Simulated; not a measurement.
A band-structure calculation of InGaN2, ordered on the zincblende lattice (Pmn2_1) with 8 atoms a cell with a plane-wave code, at the level PBE. The cell was relaxed beforehand with r2SCAN.

Input file:
```yaml
crystal:
  lattice:
    - [3.339248937, 0.0, 0.0]
    - [0.0, 6.7623487099, 0.0]
    - [0.0, 0.0, 4.7263226982]
  atoms:
    - { symbol: Ga, position: [0.0, 0.6156239016, 0.0036496074] }
    - { symbol: "N", position: [0.5, 0.6050395627, 0.7742311391] }
    - { symbol: Ga, position: [0.5, 0.3843760984, 0.5036496074] }
    - { symbol: "N", position: [0.0, 0.3949604373, 0.2742311391] }
    - { symbol: In, position: [0.0, 0.1366622167, 0.0018060079] }
    - { symbol: "N", position: [0.5, 0.1415933483, 0.7203132456] }
    - { symbol: In, position: [0.5, 0.8633377833, 0.5018060079] }
    - { symbol: "N", position: [0.0, 0.8584066517, 0.2203132456] }
kpoints:
  mp_grid: { grid: [8, 4, 6] }
  band_path:
    path:
      - [[0.0, 0.0, 0.0], [0.5, 0.0, 0.0], [0.5, 0.5, 0.0], [0.0, 0.5, 0.0], [0.0, 0.0, 0.0], [0.0, 0.0, 0.5], [0.5, 0.0, 0.5], [0.5, 0.5, 0.5], [0.0, 0.5, 0.5], [0.0, 0.0, 0.5]]
      - [[0.5, 0.0, 0.0], [0.5, 0.0, 0.5]]
      - [[0.0, 0.5, 0.0], [0.0, 0.5, 0.5]]
      - [[0.5, 0.5, 0.0], [0.5, 0.5, 0.5]]
    npoints: 10
hamiltonian:
  xc: pbe
scf:
  occupations: { method: fermi_dirac, width: 0.02 }
  n_extra_bands: 6
output:
  forces: true
  stress: true
  eigenvalues: true
  write_density: true
  write_potential: true
  elf: true
  volumetric_format: npy
```

Run as `dft run input.yaml --threads 4 --pin off --max-ram 6451MiB --backend cpu --events-out ev --progress --plain --runs-dir out`. It took 13 s on 4 threads of Arm Neoverse V2, with other jobs on the host; peak host memory 0.68 GiB.

Question: What does the program print?

Answer: The output, standing remarks left out:
```
Functional definition: PBE
  parameter kappa = 0.804
  parameter beta = 0.06672455060314922
  exchange = pbe_x(kappa = kappa, mu = beta*pi^2/3)
  correlation = pbe_c(beta = beta)
Crystal: 8 atoms, lattice volume = 106.726 Å³
Basis set: ecut = 420 eV, 2111 PW (Γ)
Bands: 42, of which v1, the nominal top of the filled ones, is band 36 counted from 1 (35 counted from 0)
Symmetry: 4 space group operations
Space group: Pmn21 (ITA 31)
k-points: 60 of 192 (time reversal used)
NSCF: frozen V_eff on 124 k-points
SCF converged after 7 iterations
Free energy (F): -20298.664813 eV
Fermi energy:    9.978422 eV
--- Forces (eV/Å), atoms counted from 1 ---
  atom   1  Ga      0.00000    -0.01258    -0.05318
  atom   2  N       0.00000      0.03443      0.00815
  atom   3  Ga      0.00000      0.01258    -0.05318
  atom   4  N       0.00000    -0.03443      0.00815
  atom   5  In      0.00000    -0.00559      0.03751
  atom   6  N       0.00000    -0.05661      0.00753
  atom   7  In      0.00000      0.00559      0.03751
  atom   8  N       0.00000      0.05661      0.00753
--- Stress (GPa, compression-positive) ---
        4.858612       0.000000       0.000000
        0.000000       4.922924       0.000000
        0.000000       0.000000       4.908418
  P = ⅓ Tr σ = 4.8967 GPa (48.967 kbar)
--- Band table (eV; the first three rows and the last of 60) ---
  k-point 0: bands = […, 7.4309, 8.6785, 8.9449, 9.6674, 9.6730, 9.8038, 10.1370, 12.6327, 14.8797, 14.9073, …]
  k-point 1: bands = […, 7.7586, 8.6539, 8.6621, 8.9678, 9.4701, 9.6525, 11.1732, 12.8028, 14.5645, 14.7740, …]
  k-point 2: bands = […, 8.3090, 8.5070, 8.5357, 8.9559, 9.0278, 9.3360, 12.2853, 13.0993, 13.9684, 14.2146, …]
  k-point 59: bands = […, 7.0337, 7.0337, 8.0636, 8.0636, 8.2165, 8.2165, 14.7909, 14.7909, 15.4162, 15.4162, …]
```
Iteration counts and the last digits belong to this one run.

The rows of the band table are 0: (0, 0, 0) = Γ, 1: (0, 0, 1/6), 2: (0, 0, 1/3), 59: (-1/2, -1/2, -1/2) = R.

Levels along the path, in eV from the valence top (v1 is the last filled band, c1 the first empty one):
```tsv
point	distance (1/Å)	v2	v1	c1	c2
Γ	0.00	-0.13	0.00	0.33	2.83
·	0.47	-0.94	-0.35	2.44	3.84
X	0.94	-1.07	-1.07	2.97	2.97
·	1.17	-1.47	-1.47	3.35	3.35
S	1.41	-1.98	-1.98	3.97	3.97
·	1.88	-1.36	-1.12	3.08	3.64
Y	2.35	-0.45	-0.03	2.54	2.68
·	2.58	-0.37	-0.01	1.41	3.28
Γ	2.81	-0.13	0.00	0.33	2.83
·	3.14	-0.57	-0.31	1.96	3.17
Z	3.48	-0.68	-0.68	3.15	3.15
·	3.95	-1.16	-1.16	3.76	3.76
U	4.42	-0.94	-0.94	3.55	3.55
·	4.65	-1.13	-1.13	4.15	4.15
R	4.88	-1.59	-1.59	4.99	4.99
·	5.35	-0.85	-0.85	4.63	4.63
T	5.82	-0.73	-0.73	3.73	3.73
·	6.05	-0.71	-0.71	3.42	3.42
Z	6.29	-0.68	-0.68	3.15	3.15
X	6.29	-1.07	-1.07	2.97	2.97
·	6.55	-1.04	-1.04	3.69	3.69
·	6.88	-0.98	-0.98	3.58	3.58
U	6.95	-0.94	-0.94	3.55	3.55
Y	6.95	-0.45	-0.03	2.54	2.68
·	7.15	-0.56	-0.11	2.56	2.75
·	7.48	-0.62	-0.53	3.23	3.60
T	7.62	-0.73	-0.73	3.73	3.73
S	7.62	-1.98	-1.98	3.97	3.97
·	7.75	-1.84	-1.84	4.03	4.03
·	8.08	-1.58	-1.58	4.77	4.77
R	8.28	-1.59	-1.59	4.99	4.99
```

Planar averages along the third cell vector, from rho_z.tsv and v_z.tsv (valence density with its augmentation; electrostatic potential energy of an electron, of which only differences have a meaning):

| z (Å) | ρ (e/Å³) | v_es (eV) |
| --- | --- | --- |
| 0.00 | 1.335 | 3.86 |
| 0.15 | 1.200 | 3.98 |
| 0.30 | 0.867 | 4.38 |
| 0.44 | 0.603 | 4.87 |
| 0.59 | 0.483 | 5.27 |
| 0.74 | 0.462 | 5.47 |
| 0.89 | 0.485 | 5.48 |
| 1.03 | 0.513 | 5.34 |
| 1.18 | 0.521 | 5.28 |
| 1.33 | 0.502 | 5.56 |
| 1.48 | 0.465 | 5.90 |
| 1.62 | 0.435 | 5.97 |
| 1.77 | 0.449 | 5.70 |
| 1.92 | 0.552 | 5.17 |
| 2.07 | 0.792 | 4.55 |
| 2.22 | 1.131 | 4.06 |
| 2.36 | 1.335 | 3.86 |
| 2.51 | 1.200 | 3.98 |
| 2.66 | 0.867 | 4.38 |
| 2.81 | 0.603 | 4.87 |
| 2.95 | 0.483 | 5.27 |
| 3.10 | 0.462 | 5.47 |
| 3.25 | 0.485 | 5.48 |
| 3.40 | 0.513 | 5.34 |
| 3.54 | 0.521 | 5.28 |
| 3.69 | 0.502 | 5.56 |
| 3.84 | 0.465 | 5.90 |
| 3.99 | 0.435 | 5.97 |
| 4.14 | 0.449 | 5.70 |
| 4.28 | 0.552 | 5.17 |
| 4.43 | 0.792 | 4.55 |
| 4.58 | 1.131 | 4.06 |

PBE gives a direct gap of 0.33 eV at Γ. The gap is the least over the mesh and the extra points. With the atoms held, the mean pressure is +4.90 GPa (compression positive). The largest force is 0.06 eV/Å.

No spin polarisation and no zero-point or thermal motion; the cell was built from a prototype and may be hypothetical.

Spin-orbit coupling is left out, which matters wherever the heavy atoms make up the band edges.
